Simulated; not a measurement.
An input:

```yaml
crystal:
  lattice:
    - [0.0, 1.9556723296, 1.9556723296]
    - [1.9556723296, 0.0, 1.9556723296]
    - [1.9556723296, 1.9556723296, 0.0]
  atoms:
    - { symbol: Ru, position: [0.0, 0.0, 0.0] }
hamiltonian:
  xc: pbe
  pseudopotentials:
    kind: paw
    paw:
      Ru: "pseudopotentials/Ru.paw"
basis:
  ecutwfc: 420
  fft_grid_basis: typed
kpoints:
  mp_grid: { grid: [23, 23, 23], shift: [0, 0, 0] }
magnetization:
  spin_polarized: false
scf:
  occupations: { method: fermi_dirac, width: 0.1 }
output:
  stress: true
```

Terminal output

```
Engine: dft, x86_64-unknown-linux-gnu
Pseudopotentials: kind: paw
Pseudopotential: Ru, paw, valence charge 16, recommended cutoff 420 eV (normal) 
Functional definition: PBE
  parameter kappa = 0.804
  parameter beta = 0.06672455060314922
  exchange = pbe_x(kappa = kappa, mu = beta*pi^2/3)
  correlation = pbe_c(beta = beta)
Crystal: 1 atoms, lattice volume = 14.960 Å³
Basis set: ecut = 420 eV, 283 PW (Γ)
Bands: 12, of which v1, the nominal top of the filled ones, is band 8 counted from 1 (7 counted from 0)
Symmetry: 48 space group operations
Space group: Fm-3m (ITA 225), of the structure as read, at distance tolerance 2.5e-5 Å
k-points: 364 of 12167
Non-local potential: Ru, projectors of the file, l = 0: 3, l = 1: 2, l = 2: 2, l = 3: 1
PAW form: soft (Blöchl's): semilocal exchange-correlation on the pseudo side does not see the compensation charge
PAW one-centre angular grid: Ru, 590 points (default); XC on 64 Gauss nodes
Initial density: superposition of atomic densities (neutral atoms: chi_scale 0, normalization atom), corrected by the library's trained network
Initial wavefunctions: pseudopotential atomic-orbital guess
Functional: x = pbe(κ = 0.804, μ = 0.2195149727645171), c = pbe(β = 0.06672455060314922)
SCF iter   1: F=—  HF=-5878.520184 eV  |F-HF|=—  |Δ(HF+E_count)|=         —  Δρ=6.02e-3  dr2=1.31e-3  ethr=1.77e-3  ⟨swp⟩=5.0  Hψ=24501  notcnv=0
SCF iter   2: F=—  HF=-5878.519966 eV  |F-HF|=—  |Δ(HF+E_count)|=   2.18e-4  Δρ=2.92e-3  dr2=2.81e-4  ethr=8.18e-6  ⟨swp⟩=2.2  Hψ=9607  notcnv=0
SCF iter   3: F=—  HF=-5878.520091 eV  |F-HF|=—  |Δ(HF+E_count)|=   1.24e-4  Δρ=9.46e-4  dr2=7.06e-5  ethr=1.76e-6  ⟨swp⟩=2.0  Hψ=7297  notcnv=0
SCF iter   4: F=—  HF=-5878.520090 eV  |F-HF|=—  |Δ(HF+E_count)|=   6.20e-7  Δρ=1.14e-4  dr2=8.65e-7  ethr=4.41e-7  ⟨swp⟩=2.6  Hψ=6894  notcnv=0
SCF iter   5: F=—  HF=-5878.520091 eV  |F-HF|=—  |Δ(HF+E_count)|=   6.20e-7  Δρ=4.04e-5  dr2=2.12e-7  ethr=5.40e-9  ⟨swp⟩=2.0  Hψ=7348  notcnv=0
SCF iter   6: F=-5878.520091 eV  HF=-5878.520091 eV  |F-HF|=2.34e-8  |Δ(HF+E_count)|=   3.65e-8  Δρ=1.64e-5  dr2=3.57e-8  ethr=6.25e-10  ⟨swp⟩=4.0  Hψ=12848  notcnv=0
SCF 1 converged in 6 iterations: F = -5878.520091 eV  dr2 = 3.57e-8
SCF converged after 6 iterations
Free energy (F): -5878.520091 eV
Harris-Foulkes:  -5878.520091 eV  (|F-HF|=2.34e-8)
Internal energy: -5878.478503 eV  (E = F + TS)
E sigma→0 (E₀):  -5878.499297 eV
Entropy (-TS):   -0.041588 eV (-41.588 meV/atom)
Fermi energy:    20.784243 eV
--- Per-component energies (eV) ---
  E_band       = -91.078637
  E_kinetic    = 510.876594
  E_local      = -1357.946591  (includes V_loc(G=0)·N_el)
  E_nonlocal   = 343.011418
  E_hartree    = 435.953052
  E_xc         = -189.255202
  E_vxc        = -237.466376  (∫ρ·V_xc dr)
  E_paw        = -3460.579379  (= ΣΔE_a)
  E_vpaw       = -221.467511  (= ΣTr[D̂ρ^β])
  E_aug_tail   = -0.000152  (compensation charges beyond the density's cutoff)
  E_ewald      = -2160.538243
  E_smearing   = -0.041588  (= −TS)
  E_closure    = -0.000000  (closes the sum)
  Σ components = -5878.520091   (vs F -5878.520091, Δ=0.00e0)
--- Stress (GPa, compression-positive) ---
      -19.510451      -0.000000       0.000000
        0.000000     -19.510451      -0.000000
        0.000000       0.000000     -19.510451
  P = ⅓ Tr σ = -19.5105 GPa (-195.105 kbar)
```

Timing: the PBE equation of state behind this took 5.3 s of wall time on one thread (processor not recorded). The program was a development build.
